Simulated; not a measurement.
# RbEuS₂, a strained cell with displaced atoms

```yaml
crystal:
  lattice:
    - [2.09387, 3.76396, -0.01852]
    - [-2.11029, 3.77344, 0.05304]
    - [-2.23715, 1.29783, 7.85322]
  atoms:
    - { symbol: Eu, position: [0.53767, 0.99095, 0.47794] }
    - { symbol: S, position: [0.17845, 0.56612, 0.68454] }
    - { symbol: S, position: [0.80044, 0.45193, 0.31833] }
    - { symbol: Rb, position: [0.02739, 0.01309, 0.99485] }
```

Level: LDA, spin-orbit coupling; 420 eV; 5×5×3 (shifted by 0.5, 0.5, 0.5 steps) mesh; fermi-dirac occupations (width 0.1 eV); the program, fixed geometry.

Magnetic state (reached from a saved solution, and it need not be the lowest): Eu1 along (0.21, 0.03, -0.98).

**Question.** How large are the moments?

**Answer.** Eu1 6.33 μB of spin moment in Bader basins; net size 5.96 μB a cell.

**Question.** What does the stress say?

**Answer.** The pressure is -3.4 GPa (compression positive), so with the atoms held at these fractions the cell would first shrink; the forces are large, so a full relaxation may end otherwise. The principal stresses -5.1, -4.1, -1.1 GPa differ, so its shape would change too.

**Question.** Which atom feels the largest force, and which way?

**Answer.** The largest is on Eu1: 1.01 eV/Å, components (-0.73, -0.21, 0.66). It makes 101° with the line to a nearest neighbour, S2 at 2.61 Å.

**Question.** Which element gives electrons and which takes them?

**Answer.** Bader charges in e: Rb +0.77, Eu +1.62, S -1.22 to -1.17. In the mean Eu gives up most and S takes most.

**Question.** Metal or insulator?

**Answer.** It is a metal, with about 4.4 states/eV a cell as the mean within 0.25 eV of the Fermi level, mostly Eu f (66 %) and S p (30 %).

Origin: a strained cell with displaced atoms, so it need not be a known compound. Caveats: semilocal functionals often miss the gap of such magnets; the k mesh is coarse if the cell is a metal; the SCF threshold is loose for a stress; f shells without a U or exact exchange are poorly placed.

Time and hardware: the run behind this (4 atoms in its input) took 2.2 min of wall time on 2 threads (processor not recorded). The program was a development build.
